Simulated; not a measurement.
All numbers below come from DFT PBE, scalar-relativistic, plane waves, PAW. All cells share a 420 eV cutoff and Γ-centred k meshes spaced at most about 0.3 Å⁻¹ (about 0.25 or finer for metals, 2π included). No spin polarisation in the final relaxations.

These are static total energies at zero pressure.

Two relaxed structures of Al4Ni3Pt:

A.

```cif
data_structure
_symmetry_space_group_name_H-M 'P4/mmm'
_symmetry_Int_Tables_number 123
_cell_length_a 5.8741
_cell_length_b 5.8741
_cell_length_c 2.9697
_cell_angle_alpha 90.000
_cell_angle_beta 90.000
_cell_angle_gamma 90.000
_cell_volume 102.47
loop_
_atom_site_label
_atom_site_type_symbol
_atom_site_symmetry_multiplicity
_atom_site_Wyckoff_symbol
_atom_site_fract_x
_atom_site_fract_y
_atom_site_fract_z
_atom_site_occupancy
Al1 Al 4 j 0.25989 0.74011 0.00000 1
Ni1 Ni 2 e 0.50000 0.00000 0.50000 1
Ni2 Ni 1 d 0.50000 0.50000 0.50000 1
Pt1 Pt 1 b 0.00000 0.00000 0.50000 1
```

B.

```cif
data_structure
_symmetry_space_group_name_H-M 'Im-3m'
_symmetry_Int_Tables_number 229
_cell_length_a 5.9076
_cell_length_b 5.9076
_cell_length_c 5.9076
_cell_angle_alpha 90.000
_cell_angle_beta 90.000
_cell_angle_gamma 90.000
_cell_volume 206.17
loop_
_atom_site_label
_atom_site_type_symbol
_atom_site_symmetry_multiplicity
_atom_site_Wyckoff_symbol
_atom_site_fract_x
_atom_site_fract_y
_atom_site_fract_z
_atom_site_occupancy
Al1 Al 8 c 0.25000 0.75000 0.25000 1
Ni1 Ni 6 b 0.00000 0.50000 0.00000 1
Pt1 Pt 2 a 0.00000 0.00000 0.00000 1
```

Problem. Which would you expect to be lower, and how large is the difference?

Solution. A is lower, by 10 meV/atom. A has space group P4/mmm (No. 123), 12.8 Å³/atom and no gap on its mesh; B has space group Im-3m (No. 229), 12.9 Å³/atom and no gap. Counting all near atoms (those within 1.25 times the shortest distance at each site; a plus sign parts nearer from farther groups), A has Al 14, Ni 8+6, Pt 8+6 and B has Al 8+6, Ni 8+6, Pt 8+6. Both come from invented guesses.

For metals, differences of a few meV/atom aren't resolved. Spin–orbit coupling, which can matter for Pt, is left out. Trial moments died out on the coarse mesh in P4/mmm and Im-3m; another magnetic start might hold. Cells relaxed within their symmetry can be saddle points.

Both structures are ordered variants of B2 NiAl, with Al on one sublattice and Ni and Pt sharing the other. Each Al has six Ni and two Pt in its first shell in either case, so the 10 meV/atom preference for A cannot come from a different number of nearest-neighbour Al–Ni or Al–Pt bonds. What differs is the Pt arrangement and the freedom to relax. In A, Pt forms chains along c, and Al shifts away from them towards the Ni columns, making room for the larger Pt atom. In B, Al sits at an inversion centre and cannot make this shift. Relief of size mismatch therefore probably outweighs any cost of placing Pt atoms next to each other on their sublattice, and the slightly smaller volume of A fits this picture. The single Al shell of 14 in A reflects a spread of distances within the B2-type environment, not a new kind of packing. The gap is small enough that configurational entropy could favour Ni/Pt disorder at elevated temperature.

Wall times with 8 atoms in the input, where recorded: PBE single point (2 runs), 16 to 81 s each; PBE cell relaxation (2 runs), 69 s to 3 min each. They ran on one thread of AMD EPYC 7R43 (Zen 3). Launch command: `dft run input.yaml --threads 1 --pin off --max-ram 2560MiB --backend cpu --events-out ev --progress --plain --runs-dir out`. This isn't a like-for-like benchmark. The hosts were shared with other jobs. The program was a development build.
